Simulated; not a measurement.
# Ti2O3 under strain: Field gradients at the nuclei

The cell is a structure deposited in the COD, relaxed with PBE at fixed cell and then changed (z stretched by 2 %, ions relaxed).

```
Ti O
1.0
     2.57450    1.48639    4.63828
    -2.57450    1.48639    4.63828
     0.00000   -2.97278    4.63828
Ti O
4 6
Direct
  0.84550 0.84550 0.84550
  0.65450 0.65450 0.65450
  0.15450 0.15450 0.15450
  0.34550 0.34550 0.34550
  0.06169 0.43831 0.75000
  0.75000 0.06169 0.43831
  0.43831 0.75000 0.06169
  0.93831 0.56169 0.25000
  0.25000 0.93831 0.56169
  0.56169 0.25000 0.93831
```

Sites (sets of like atoms) are named by element and the number of their first atom in this list.

All values are calculated (DFT, PBE, plane waves and PAW, scalar-relativistic, collinear spin, 420 eV cutoff, Γ-centred 9×9×9 k-points, Fermi–Dirac smearing 0.05 eV), not measured. Start moments as typed (μB): 1 on each Ti, none on the rest.

Conventions: |V_zz| ≥ |V_yy| ≥ |V_xx|, η = (V_xx − V_yy)/V_zz, C_Q = eQV_zz/h. ν_Q = 3|C_Q|/[2I(2I − 1)].

49Ti: I = 7/2, Q = 247.0 mb; ¹⁷O: I = 5/2, Q = -25.58 mb. Quadrupole moments are those of Pyykkö's year-2017 table.

```csv
site,atoms (order as listed),first shell,C_Q (MHz),η,ν_Q (MHz)
Ti,"1, 2, 3, 4",6 O at 2.03–2.08 Å,-12.3,0.00,0.881
O,"5, 6, 7, 8, 9, 10",4 Ti at 2.03–2.08 Å,1.76,0.09,0.264
```

An axis of threefold or higher order runs through Ti, so V_zz lies along it and η is zero.

The run finds no gap above 0.1 eV (a metal, or nearly one), so the gradients can move by 10 % or more with the k-mesh. Semilocal functionals can leave a metal where correlation in the d or f shell opens a gap in the real compound, and that would change the values at and beside Ti. The start moments die out, and the run ends without spin.

The relaxation (4 steps) took 53 s of wall time (3.4 min of CPU time) and 1.2 GiB at its peak, on 4 threads of Intel Xeon Platinum 8259CL CPU @ 2.50GHz (Skylake/Cascade Lake) (x86_64; 16 cores open to the job, memory cap 8.0 GiB, no GPU), a shared host with a load of 0.4 a core.
